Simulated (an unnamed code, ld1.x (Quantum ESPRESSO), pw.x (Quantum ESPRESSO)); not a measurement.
# From atom to crystal: PAW potential for Sm

- Element: samarium
- Generator: ld1.x (Quantum ESPRESSO) 7.5
- Type: PAW
- Functional: PBEsol
- Relativity: scalar-relativistic
- Frozen core: [Kr] 4d10
- Valence charge: 16
- Reference configuration: 4f6 5s2 5p6 5d0 6s2 6p0
- Partial waves: 5s (bound): rcut 1.80, rcutus 2.10 bohr; 6s (bound): rcut 1.80, rcutus 2.10 bohr; 5p (bound): rcut 2.20, rcutus 2.60 bohr; 6p (bound, empty): rcut 2.20, rcutus 2.60 bohr; 5d (bound, empty): rcut 3.20, rcutus 3.85 bohr; 5d channel at 1.7 Ry: rcut 3.20, rcutus 3.85 bohr; 4f (bound): rcut 1.25, rcutus 1.40 bohr; 4f channel at 3.35 Ry: rcut 1.25, rcutus 1.40 bohr
- Local potential: all-electron potential smoothed inside 1.74 bohr (lloc = -1)
- Core correction: a·sin(br)/r model core inside 1.30 bohr
- Augmentation charge: BESSEL, radius 0.95 bohr

Crystal test: bcc Sm in pw.x 7.5, no spin, 14³ k-points, Fermi–Dirac smearing 0.01 Ry, cutoffs 145/900 Ry. The lattice is a test structure that the element need not adopt, and mesh and smearing are coarse. Spin polarisation and strong correlation are left out, which matters for this element.

pw.x input:

```
&control
  calculation='scf', prefix='x', pseudo_dir='./', outdir='./tmp', tstress=.true., disk_io='none'
/
&system
  ibrav=0, nat=1, ntyp=1, ecutwfc=145, ecutrho=900, nbnd=16,
  occupations='smearing', smearing='fd', degauss=0.01
/
&electrons
  conv_thr=1e-09, mixing_beta=0.4, electron_maxstep=70
/
ATOMIC_SPECIES
Sm 1.0 Sm.UPF
CELL_PARAMETERS angstrom
  -1.68704103 1.68704103 1.68704103
  1.68704103 -1.68704103 1.68704103
  1.68704103 1.68704103 -1.68704103
ATOMIC_POSITIONS crystal
Sm 0.0000 0.0000 0.0000
K_POINTS automatic
14 14 14 0 0 0
```

```bash
pw.x < Sm.scf.in > Sm.scf.out
```

**Question.** How does the run end?

**Answer.** Failed (cdiaghg: S matrix not positive definite). The atomic test gives a lowest overlap eigenvalue of -0.49 in the s channel. The largest radius (3.85 bohr) exceeds half the bond length (2.76 bohr), so the spheres overlap, which is one possible source of error among others. The ghost test of this file was not conclusive. Its overlap operator is not positive definite. Atomic configuration tests: test run stopped at test 3 of 7 (negative rho). The log shows:

```
Message from routine setup:
     using ibrav=0 with symmetry is DISCOURAGED, use correct ibrav instead
     lattice parameter (alat)  =       5.5219  a.u.
     unit-cell volume          =     129.6085 (a.u.)^3
     number of electrons       =        16.00
     number of Kohn-Sham states=           16
     kinetic-energy cutoff     =     145.0000  Ry
     charge density cutoff     =     900.0000  Ry
     scf convergence threshold =      1.0E-09
     Exchange-correlation= SLA  PW   PSX  PSC
     number of k points=   104  Fermi-Dirac smearing, width (Ry)=  0.0100
     iteration #  1     ecut=   145.00 Ry     beta= 0.40
     Error in routine cdiaghg (63):
     S matrix not positive definite
```
